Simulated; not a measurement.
# Two states of CoF₂

```yaml
crystal:
  lattice:
    - [4.83039, 0.00000, 0.00000]
    - [0.00000, 4.83039, 0.00000]
    - [0.00000, 0.00000, 3.17527]
  atoms:
    - { symbol: Co, position: [0.00000, 0.00000, 0.00000] }
    - { symbol: Co, position: [0.50000, 0.50000, 0.50000] }
    - { symbol: F, position: [0.30400, 0.30400, 0.00000] }
    - { symbol: F, position: [0.69600, 0.69600, 0.00000] }
    - { symbol: F, position: [0.80400, 0.19600, 0.50000] }
    - { symbol: F, position: [0.19600, 0.80400, 0.50000] }
```

Method: PBE, with U_eff = 2.86 eV on Co d (all-electron-ortho-atomic projectors); PAW, plane waves to 420 eV, 5×5×7 Γ-centred mesh, fermi-dirac occupations (width 0.0671 eV), atoms fixed.

State A: Co1 up, Co2 up (collinear spin). State B: Co1 up, Co2 down (collinear spin).

**Question.** Which state is lower, and how do they differ?

**Answer.** State B is lower by 6.8 meV an atom at zero smearing.

```
state  free energy (meV/atom)  largest moment in a small sphere (μB)  net moment (μB/cell)  gap on mesh (eV)  pressure (GPa)  largest force (eV/Å)
    A                     6.8                                   2.63                  6.00              3.07            -0.3                  0.00
    B                     0.0                                   2.62                  0.00              3.12            -0.5                  0.01
```

Origin: a known structure type with other elements, at an estimated volume, so it need not be a known compound. Caveats: gaps of Fe, Co and Ni magnets come out low on these datasets; an odd or shifted mesh can miss the band edges, so this level's true gap may be smaller.

Of two timed runs behind this (inputs of 6 atoms), the shorter took 36 s of wall time and the longer 42 s, on one thread (processor not recorded). The program was a development build.
